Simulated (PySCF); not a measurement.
Order these species by their calculated properties.

Species are written as SMILES; each is one conformer at its optimised geometry, gas phase, non-relativistic unless stated. Electronic properties by PySCF.

Dipoles, sizes and rotational constants follow the conformer. The torsions of the flexible species, by atom-mapped SMILES:
- `[CH2:1]=[CH:2][C+:3]([CH3:4])[CH2:5][C:6]([F:7])=[C:8]([F:9])[F:10]`: C1–C2–C3–C4 168°, C2–C3–C5–C6 -101°, C3–C5–C6–F7 -93°
- `[CH3:1][CH2:2][c:3]1[n:4][n:5][c:6]([C:7]([CH3:8])=[O:9])[s:10]1`: C1–C2–C3–N4 116°, N5–C6–C7–C8 0°
- `[F:1][CH2:2][C@H:3]1[CH2:4][NH:5]1`: F1–C2–C3–C4 87°
- `[BH2:1][CH2:2][AsH2:3]`: H–As3–C2–B1 -48°, H–As3–C2–B1 45°

**Question.** Rank by HOMO–LUMO gap, lowest first (wB97X-D/def2-SVPD at PBE0-D3(BJ)/def2-SVP geometries).
A. `FC[C@H]1CN1`
B. `c1(C#C)c[n+](cs1)C`
C. `CCc1nnc(C(C)=O)s1`
D. `CC#C[C@@H]1C=N1`
E. `C(=C)[C+](CC(=C(F)F)F)C`
F. `c1ccncc1`

**Answer.** E (7.31 eV), B (8.52 eV), C (9.06 eV), D (9.89 eV), F (10.22 eV), A (11.91 eV).

**Question.** Rank by static isotropic polarisability, highest first (wB97X-D/def2-SVPD at PBE0-D3(BJ)/def2-SVP geometries).
A. `FC[C@H]1CN1`
B. `CCc1nnc(C(C)=O)s1`
C. `C#Cc1c[n+](C)cs1`
D. `c1ccccn1`
E. `CC#C[C@@H]1C=N1`

**Answer.** B (105.7 au), C (90.9 au), E (64.7 au), D (61.9 au), A (44.3 au).

**Question.** Rank by electronic spatial extent ⟨r²⟩ about the centre of nuclear charge, lowest first (wB97X-D/def2-SVPD at PBE0-D3(BJ)/def2-SVP geometries).
A. `BC[AsH2]`
B. `CC#C[C@@H]1C=N1`
C. `C1=CC=NC=C1`
D. `FC(=C(F)C[C+](C)C=C)F`
E. `[n+]1(C)cc(C#C)sc1`
F. `n1c(CC)sc(n1)C(C)=O`

**Answer.** A (341 bohr²), C (434 bohr²), B (748 bohr²), E (1158 bohr²), D (1372 bohr²), F (1946 bohr²).

**Question.** Rank by lowest triplet excitation (Tamm–Dancoff), lowest first (TDA wB97X-D/def2-SVPD at PBE0-D3(BJ)/def2-SVP geometries).
A. `CCc1nnc(C(C)=O)s1`
B. `C=C[C+](C)CC(F)=C(F)F`
C. `FC[C@H]1CN1`
D. `c1ccncc1`
E. `BC[AsH2]`

**Answer.** B (2.22 eV), A (3.42 eV), D (4.35 eV), E (5.02 eV), C (7.01 eV).

**Question.** Rank by lowest singlet excitation, highest first (TDDFT wB97X-D/def2-SVPD at PBE0-D3(BJ)/def2-SVP geometries).
A. `FC[C@H]1CN1`
B. `c1ccncc1`
C. `C#Cc1c[n+](C)cs1`
D. `CC#C[C@@H]1C=N1`
E. `CCC1=NN=C(C(C)=O)S1`
F. `BC[AsH2]`
G. `C=C[C+](C)CC(F)=C(F)F`

**Answer.** A (7.22 eV), F (6.07 eV), B (5.01 eV), D (4.88 eV), C (4.67 eV), E (3.86 eV), G (3.58 eV).

**Question.** By how much do the two ends of that ranking differ?

**Answer.** By 3.64 eV, between `FC[C@H]1CN1` and `C=C[C+](C)CC(F)=C(F)F`.

**Question.** Rank by vertical ionisation energy, lowest first (ΔSCF wB97X-D/def2-SVPD at PBE0-D3(BJ)/def2-SVP geometries).
A. `FC[C@H]1CN1`
B. `BC[AsH2]`
C. `CC#C[C@@H]1C=N1`
D. `C=C[C+](C)CC(F)=C(F)F`
E. `c1ccncc1`

**Answer.** C (9.08 eV), E (9.58 eV), B (9.79 eV), A (9.97 eV), D (14.03 eV).

Time and hardware: 7 timed runs behind this (TDDFT wB97X-D/def2-SVPD; inputs of 9 to 18 atoms) took 18 s to 11 min of wall time each (median 81 s), on one thread of Intel Xeon Platinum 8259CL or Intel Xeon Platinum 8488C (where recorded). Some hosts were shared with other jobs.
